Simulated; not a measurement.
Method: DFT PBE, scalar-relativistic, plane waves, PAW. All cells share a 420 eV cutoff and Γ-centred k meshes spaced about 0.3 Å⁻¹ or finer (0.25 for metals, 2π included). No spin polarisation.

This relaxed Al₃Bi₂O cell comes from a structure search over trial cells.

```yaml
crystal:
  lattice:
    - [10.27707, 0.00000, 0.00000]
    - [0.00000, 1.62268, 4.29570]
    - [0.00000, -1.62268, 4.29570]
  atoms:
    - { symbol: Al, position: [0.65335, 0.81117, 0.81117] }
    - { symbol: Al, position: [0.34665, 0.81117, 0.81117] }
    - { symbol: Al, position: [0.50000, 0.05055, 0.05055] }
    - { symbol: Bi, position: [0.81799, 0.10922, 0.10922] }
    - { symbol: Bi, position: [0.18201, 0.10922, 0.10922] }
    - { symbol: O, position: [0.50000, 0.66356, 0.66356] }
```

Wave vectors count in units of this cell's reciprocal vectors.

Q: Is it a true minimum?

A: It is unstable on this q mesh. The phonons on a 1×2×2 q mesh of the computed 6-atom cell go imaginary, to 41i cm⁻¹ at q = (0.00, 0.00, -0.50). (Phonon run: 4×8×8 k mesh, Gaussian smearing of 0.10 eV.) A kick in a repeat of the cell lowered it by 19 meV/atom on a coarse mesh, into P1, which no converged run confirmed. The optical modes at Γ run from 35 to 512 cm⁻¹, and the highest mode on the mesh lies at 519 cm⁻¹. Al on a site of symmetry m has 1 O at 2.02 Å, 1 Al at 2.59 Å and 3 Bi at 2.92–3.07 Å; around Al on a site of symmetry mm2 lie 2 O at 1.89 Å, 2 Al at 2.59 Å, 6 Al at 3.18–3.25 Å, 2 Bi at 3.31 Å and 1 O at 3.32 Å; Bi has 3 Al at 2.92–3.07 Å, 2 Bi at 3.25 Å, 1 Al at 3.31 Å, 2 O at 3.68 Å and 1 Bi at 3.74 Å; O is surrounded by 2 Al at 1.89 Å, 2 Al at 2.02 Å, 2 O at 3.25 Å, 1 Al at 3.32 Å and 4 Bi at 3.68 Å.

Spin–orbit coupling, which can matter for Bi, is left out. Phonons of metals hang on the k mesh and the smearing.

Wall time of the runs, where recorded: PBE phonon run, 10 min on 3 threads; PBE cell relaxation (6 atoms), 14 min on one thread. They ran on Arm Neoverse V1. Launch command of the longer: `dft run input.yaml --threads 1 --pin off --max-ram 2560MiB --backend cpu --events-out ev --progress --plain --runs-dir out`. Each time covers all that its run computed. The hosts were shared, so the times are rough. The program was a development build.
